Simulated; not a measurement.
The cell of Y2AlGe4 is invented: random cell by space group and Wyckoff sites (P4mm, No. 99). The dimensions are guesses.

```
Y Al Ge
1.0
     5.36818    0.00000    0.00000
     0.00000    5.36818    0.00000
     0.00000    0.00000    5.54353
Y Al Ge
2 1 4
Cartesian
  2.6841 0.0000 3.0904
  0.0000 2.6841 3.0904
  0.0000 0.0000 5.1253
  3.8608 3.8608 5.3187
  1.5074 1.5074 5.3187
  1.5074 3.8608 5.3187
  3.8608 1.5074 5.3187
```

Theory: DFT PBE, scalar-relativistic, plane waves, PAW. Cutoff 420 eV, Gaussian smearing, Γ-centred meshes. Cell and atoms relax first on a coarse mesh, the cell is then made exact in the group found at 0.06 to 0.08 Å, and last on a converged mesh; the steps can't lower the symmetry of their start. No spin polarisation.

A guess keeps its type if space group and coordination stay and the shape of the cell changes little (axis ratios within about 15 %, angles within 6°); the volume may change.

Task: Will the relaxed cell still be of the starting type?

Result: It doesn't keep its type. The symmetry goes from P4mm (No. 99) to P4/mmm (No. 123). The volume per atom shrinks by 2.8 %, from 22.8 to 22.2 Å³. The shortest distance goes from 2.14 Å (Al–Ge) to 2.90 Å (Al–Ge). Counting neighbours within 15 % of an atom's shortest distance, the start has Al 4, Ge 3, Y 6 and the end Al 12, Ge 10, Y 10. In detail, at the end Y has 8 Ge at 2.99 Å and 2 Al at 3.08 Å; Al is surrounded by 8 Ge at 2.90 Å and 4 Y at 3.08 Å; Ge has 2 Al at 2.90 Å, 2 Ge at 2.91 Å, 4 Y at 2.99 Å and 2 Ge at 3.26 Å.

```cif
data_structure
_symmetry_space_group_name_H-M 'P4/mmm'
_symmetry_Int_Tables_number 123
_cell_length_a 6.1678
_cell_length_b 6.1678
_cell_length_c 4.0803
_cell_angle_alpha 90.000
_cell_angle_beta 90.000
_cell_angle_gamma 90.000
_cell_volume 155.22
loop_
_atom_site_label
_atom_site_type_symbol
_atom_site_symmetry_multiplicity
_atom_site_Wyckoff_symbol
_atom_site_fract_x
_atom_site_fract_y
_atom_site_fract_z
_atom_site_occupancy
Y1 Y 2 e 0.50000 0.00000 0.50000 1
Al1 Al 1 b 0.00000 0.00000 0.50000 1
Ge1 Ge 4 j 0.76395 0.76395 0.00000 1
```

Formation energies are uncorrected and refer to the elements' standard structures at the same level.

Task: At what energy does it end?

Result: −0.45 eV/atom. A negative formation energy is needed for stability but isn't enough: competing phases decide.

The last run used a 6×6×8 mesh (in the run's order of axes) for its 7-atom cell and Gaussian smearing of 0.10 eV. A later test with randomly moved atoms came back to the same energy, though modes that don't fit the test's cell weren't probed.

Run times: of two of the runs behind this (PBE cell relaxation; inputs of 7 atoms), the shorter needed 68 s of wall time and the longer 4.1 min, on one thread of Arm Neoverse V2. Launch command: `dft run input.yaml --threads 1 --pin off --max-ram 2560MiB --backend cpu --events-out ev --progress --plain --runs-dir out`. The hosts were shared, and the program was a development build.
